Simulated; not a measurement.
YZnC4N4: competing structures

These are results of DFT PBE, scalar-relativistic, plane waves, PAW, not measurements. Settings: cutoff 420 eV, Γ-centred meshes spaced at most about 0.3 Å⁻¹, and about 0.25 Å⁻¹ or finer for metals (2π included), Gaussian smearing. No spin polarisation.

The zero of energy is the elements' standard structures at the same level (N₂ as a molecule); no fitted shifts are applied.

Temperature and zero-point effects are left out. The comparison covers the computed candidates alone. No dispersion correction is applied, so the spacing and binding between layers, chains or molecules are poorly described (Cmmm), and this can change margins and order among such cells. The reference form of C is held partly by dispersion forces, which this level lacks.

Invented guesses were relaxed alike, and ends that match in structure were merged. ΔE counts from the first row. Coordination counts N atoms around C, Y and Zn (those within 1.25 times the shortest such distance or 1.15 times the sum of covalent radii, 1.27 where that leaves under three; the shortest distance is added where it exceeds 1.18 times the sum of covalent radii). The ends were matched against large subsets of the Crystallography Open Database and the Materials Project, so a missing match doesn't prove that a structure is unreported.

| # | reached from | type and space group | atoms | Å³/atom | coordination | ΔE (meV/atom) | gap on mesh (eV) | in databases |
| --- | --- | --- | --- | --- | --- | --- | --- | --- |
| 1 | two interpenetrating cyanide-bridged diamond nets | P-43m (No. 215) | 10 | 26.3 | Y 4 from 3.6 Å, Zn 4, C 1 | 0 | 0.00 | no match |
| 2 | stacked square cyanide-bridged sheets | P4/mmm (No. 123) | 10 | 25.2 | Y 4 from 3.7 Å, Zn 4, C 1 | 99 | 0.00 | no match |
| 3 | stacked square cyanide-bridged sheets | Cmmm (No. 65) | 10 | 22.3 | Y 4 from 3.6 Å, Zn 4, C 1 | 129 | 0.00 | no match |

The lowest: Space group P-43m (No. 215), cubic, a = 6.407 Å. Around Y lie 4 C at 2.41 Å; around Zn lie 4 N at 1.96 Å; C has 1 N at 1.17 Å and 1 Y at 2.41 Å; N is surrounded by 1 C at 1.17 Å and 1 Zn at 1.96 Å. Its energy over the elements is +0.19 eV/atom. The separate elements lie lower, so it is unstable against them. An observed structure of this formula, if there is one, may be missing.

Space group P-43m (No. 215). a = 6.407 Å, b = 6.407 Å, c = 6.407 Å, α = 90.00°, β = 90.00°, γ = 90.00°
| atom | site | symmetry | x | y | z |
| --- | --- | --- | --- | --- | --- |
| Y | 1a | -43m | 0.0000 | 0.0000 | 0.0000 |
| Zn | 1b | -43m | 0.5000 | 0.5000 | 0.5000 |
| C | 4e | .3m | 0.2175 | 0.2175 | 0.2175 |
| N | 4e | .3m | 0.3231 | 0.3231 | 0.3231 |

The second: Space group P4/mmm (No. 123), tetragonal, a = 8.055 Å, c = 3.885 Å. Y is surrounded by 4 C at 2.50 Å; around Zn lie 4 N at 2.03 Å; C has 1 N at 1.17 Å and 1 Y at 2.50 Å; around N lie 1 C at 1.17 Å and 1 Zn at 2.03 Å. The shortest distance is 1.17 Å (C–N) in the first and 1.17 Å (C–N) in the second. Cells relaxed within their symmetry can be saddle points. Some candidate types were left out of the draw beforehand, so a known form may be missing.
